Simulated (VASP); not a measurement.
# ZnS: local potentials

ZnS, F-43m (no. 216), 2 atoms in the cell. PBE, local potentials; PAW potentials Zn, S (PBE set).

## Input

INCAR.step1:
```
SYSTEM = ZnS
PREC = Accurate ; ENCUT = 700
EDIFF = 1E-6 ; ISMEAR = 0
SIGMA = 0.02 ; LASPH = .True.
LREAL = .False. ; ALGO = Normal
NELM = 120 ; LWAVE = .True.
LCHARG = .False. ; NBANDS = 16
KPAR = 2 ; GGA = PE
LVHAR = .True.
```

INCAR.step2, as INCAR.step1 but for:
```
- LWAVE = .True.
- LVHAR = .True.
+ ISTART = 1
+ LWAVE = .False.
+ LVTOT = .True.
```

KPOINTS:
```
Automatic mesh
0
Gamma
  12 12 12
  0 0 0
```

POSCAR:
```
ZnS
1.0
    0.0000000000      2.7020000000      2.7020000000
    2.7020000000      0.0000000000      2.7020000000
    2.7020000000      2.7020000000      0.0000000000
Zn S
1 1
Direct
    0.7500000000      0.7500000000      0.7500000000
    0.0000000000      0.0000000000      0.0000000000
```

Commands (each step's output is kept before the next begins):
```
cat potpaw_PBE.64/Zn/POTCAR potpaw_PBE.64/S/POTCAR > POTCAR
cp INCAR.step1 INCAR
mpirun -np 2 vasp_std > vasp.out
mv LOCPOT LOCPOT.hartree
cp INCAR.step2 INCAR
mpirun -np 2 vasp_std > vasp.out
mv LOCPOT LOCPOT.total
```

## Result

- Top filled level over the potential at the emptiest point (eV): -5.18
- Mean exchange-correlation potential (eV): -9.63
- Exchange-correlation potential at the emptiest point (eV): -4.58

Limits: the top filled level is the valence top on the mesh where the run has a gap and the Fermi level where it has none, and both move with the k mesh.

VASP 6.6.1 took 27 s on 2 cores (Intel Xeon Platinum 8488C (Sapphire Rapids)), a shared host.
